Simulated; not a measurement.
A plane-wave DFT run (scalar-relativistic PAW potentials unless the input names others): input and command.

```yaml
crystal:
  lattice:
    - [0.0, 5.2542385532, 5.2542385532]
    - [5.2542385532, 0.0, 5.2542385532]
    - [5.2542385532, 5.2542385532, 0.0]
  atoms:
    - { symbol: Zr, position: [0.2619455704, 0.2619455704, 0.7380544296] }
    - { symbol: Zr, position: [0.7380544296, 0.7380544296, 0.2619455704] }
    - { symbol: Zr, position: [0.7380544296, 0.2619455704, 0.2619455704] }
    - { symbol: Zr, position: [0.2619455704, 0.7380544296, 0.7380544296] }
    - { symbol: Zr, position: [0.2619455704, 0.7380544296, 0.2619455704] }
    - { symbol: Zr, position: [0.7380544296, 0.2619455704, 0.7380544296] }
    - { symbol: Cd, position: [0.0, 0.0, 0.0] }
    - { symbol: Mo, position: [0.5, 0.5, 0.5] }
basis:
  ecutwfc: 420
kpoints:
  mp_grid: { grid: [6, 6, 6] }
hamiltonian:
  xc: gga
scf:
  occupations: { method: gaussian, width: 0.1 }
  max_iter: 100
output:
  forces: true
  eigenvalues: true
  stress: true
relax:
  adjacent_minimum: "off"
  f_tol: 0.01
  max_steps: 80
  cell: { stress_tol: 0.05 }
```

```bash
dft run input.yaml --threads 1 --pin off --max-ram 2560MiB --backend cpu --events-out ev --progress --plain --runs-dir out
```

**Question.** Will this input run?

**Answer.** The program refuses it, because of an unknown functional (hamiltonian.xc: "pbe" → "gga"). With the sound run's settings it is accepted.

Abridged log:
```
Error: YAML parse error: error: line 20 column 7: hamiltonian.xc: unknown variant `gga`, expected one of `lda`, `lda-pw`, `pw92`, `pbe`, `pbesol`, `rpbe`, `revpbe`, `blyp`, `pbe0`, `revpbe0`, `b3lyp`, `b3lyp5`, `hse06`, `wpbeh`, `hiss`, `lc_wpbe`, `cam_b3lyp`, `hf`, `r2scan`, `r2scanh`, `r2scan0`, `r2scan50`
  --> <input>:20:7
   |
18 |   mp_grid: { grid: [6, 6, 6] }
19 | hamiltonian:
20 |   xc: gga
   |       ^ hamiltonian.xc: unknown variant `gga`, expected one of `lda`, `lda-pw`, `pw92`, `pbe`, `pbesol`, `rpbe`, `revpbe`, `blyp`, `pbe0`, `revpbe0`, `b3lyp`, `b3lyp5`, `hse06`, `wpbeh`, `hiss`, `lc_wpbe`, `cam_b3lyp`, `hf`, `r2scan`, `r2scanh`, `r2scan0`, `r2scan50`
21 | scf:
22 |   occupations: { method: gaussian, width: 0.1 }
   |
```